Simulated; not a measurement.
# Ta2MnO6: a series of runs

Program: an electronic-structure code. Level of theory: DFT PBE, scalar-relativistic, plane waves, PAW. These are calculated values, not measurements.

**1. Starting point**

The structure is tetragonal, space group P4_2/mnm (No. 136). Conventional cell: a = 4.774 Å, b = 4.774 Å, c = 9.309 Å, α = 90.00°, β = 90.00°, γ = 90.00°. Ta (site symmetry 2mm) has 6 O at 1.99 to 2.00 Å as nearest neighbours. Mn (site symmetry mmm) has 6 O at 2.12 to 2.18 Å as nearest neighbours. O (site symmetry m2m) has 2 Ta at 2.00 Å and 1 Mn at 2.12 Å as nearest neighbours. O (site symmetry m) is surrounded by 2 Ta at 1.99 Å and 1 Mn at 2.18 Å.

Structure file:

```
CELL_PARAMETERS angstrom
4.77376 0.00000 0.00000
0.00000 4.77376 0.00000
0.00000 0.00000 9.30895
ATOMIC_POSITIONS crystal
Ta 0.00000 0.00000 0.16751
Ta 0.00000 0.00000 0.83249
Ta 0.50000 0.50000 0.33249
Ta 0.50000 0.50000 0.66751
Mn 0.00000 0.00000 0.50000
Mn 0.50000 0.50000 0.00000
O 0.18659 0.81341 0.00000
O 0.31341 0.31341 0.50000
O 0.68659 0.68659 0.50000
O 0.81341 0.18659 0.00000
O 0.20618 0.79382 0.31961
O 0.20618 0.79382 0.68039
O 0.29382 0.29382 0.18039
O 0.29382 0.29382 0.81961
O 0.70618 0.70618 0.81961
O 0.70618 0.70618 0.18039
O 0.79382 0.20618 0.68039
O 0.79382 0.20618 0.31961
```

**2. The database's cell and atoms**

The input, input.yaml:

```yaml
crystal:
  lattice:
    - [4.7737582319, 0.0, 0.0]
    - [0.0, 4.7737582319, 0.0]
    - [0.0, 0.0, 9.3089523937]
  atoms:
    - { symbol: Ta, position: [0.0, 0.0, 0.16750752] }
    - { symbol: Ta, position: [0.0, 0.0, 0.83249248] }
    - { symbol: Ta, position: [0.5, 0.5, 0.33249248] }
    - { symbol: Ta, position: [0.5, 0.5, 0.66750752] }
    - { symbol: Mn, position: [0.0, 0.0, 0.5], spin: 4.45 }
    - { symbol: Mn, position: [0.5, 0.5, 0.0], spin: 4.45 }
    - { symbol: O, position: [0.18659141, 0.81340859, 0.0] }
    - { symbol: O, position: [0.31340859, 0.31340859, 0.5] }
    - { symbol: O, position: [0.68659141, 0.68659141, 0.5] }
    - { symbol: O, position: [0.81340859, 0.18659141, 0.0] }
    - { symbol: O, position: [0.20618162, 0.79381838, 0.31960961] }
    - { symbol: O, position: [0.20618162, 0.79381838, 0.68039038] }
    - { symbol: O, position: [0.29381838, 0.29381838, 0.18039039] }
    - { symbol: O, position: [0.29381838, 0.29381838, 0.81960962] }
    - { symbol: O, position: [0.70618162, 0.70618162, 0.81960962] }
    - { symbol: O, position: [0.70618162, 0.70618162, 0.18039039] }
    - { symbol: O, position: [0.79381838, 0.20618162, 0.68039038] }
    - { symbol: O, position: [0.79381838, 0.20618162, 0.31960961] }
basis:
  ecutwfc: 420
kpoints:
  mp_grid: { grid: [6, 6, 4] }
hamiltonian:
  xc: pbe
scf:
  occupations: { method: gaussian, width: 0.02 }
output:
  forces: true
  stress: true
  eigenvalues: true
  populations: true
  write_density: true
  write_potential: true
  elf: true
  volumetric_format: npy
magnetization:
  spin_polarized: true
```

On the command line:

```console
$ dft run input.yaml --threads 4 --pin off --max-ram 9216MiB --backend cpu --events-out ev --progress --plain --runs-dir out
```

What time and memory should one allow on 4 threads of Intel Xeon Platinum 8488C (Sapphire Rapids), shared host?

About 36 s, with a peak of 1.4 GiB.
